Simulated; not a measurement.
# CuPd: can entropy hold this alloy together?

The calculation used DFT PBEsol, scalar-relativistic, plane waves, PAW.

Settings: cutoff 420 eV, Γ-centred mesh 6×6×6 on the computed 16-atom cell, Gaussian smearing of 0.10 eV; no spin polarisation.

Cells of 16 atoms on a fcc lattice, 8 Cu, 8 Pd, each occupation relaxed without symmetry on a coarser mesh and computed once more. α is the first-shell Warren–Cowley parameter of unlike pairs (negative: unlike neighbours in excess, 0: random). ΔH counts from the elements in their standard crystals. 1 further occupation drawn came out the same as one of these and is left out.

```
cell      α  ΔH (meV/atom) V (Å³/atom) rms shift from sites (Å)
   1   0.00            -71        13.09                      0.05
   2  -0.17            -74        13.08                      0.05
```

Question: Weigh the mixing energy against the ideal entropy.

Answer: Ideal mixing gives S = −k_B Σ x ln x = 0.693 k_B per atom (5.8 J/(mol K)), worth 60 meV/atom at 1000 K. The cell nearest to random, 1, has ΔH = -71 meV/atom. It is already below the pure elements, so the rivals are ordered compounds, not the elements: strong attraction usually means ordering on cooling. ΔH includes the cost of putting the elements on this lattice where they prefer another, and what the coarser relaxation leaves, which can only raise it; vibrational entropy is left out.

Question: Does the alloy prefer like or unlike neighbours?

Answer: Across α from -0.17 to 0.00 the energy spans 3 meV/atom, a slope of 16 meV/atom per unit of α. That is within the noise of mesh and relaxation (about 8 meV/atom), so these cells show no preference.

The final mesh leaves forces up to 0.06 eV/Å and stresses up to 0.5 GPa.

Cost: 5 runs of about 24 core-minutes in all (earlier runs that led there not counted), on Intel Xeon 6975P-C (Granite Rapids) (shared hosts).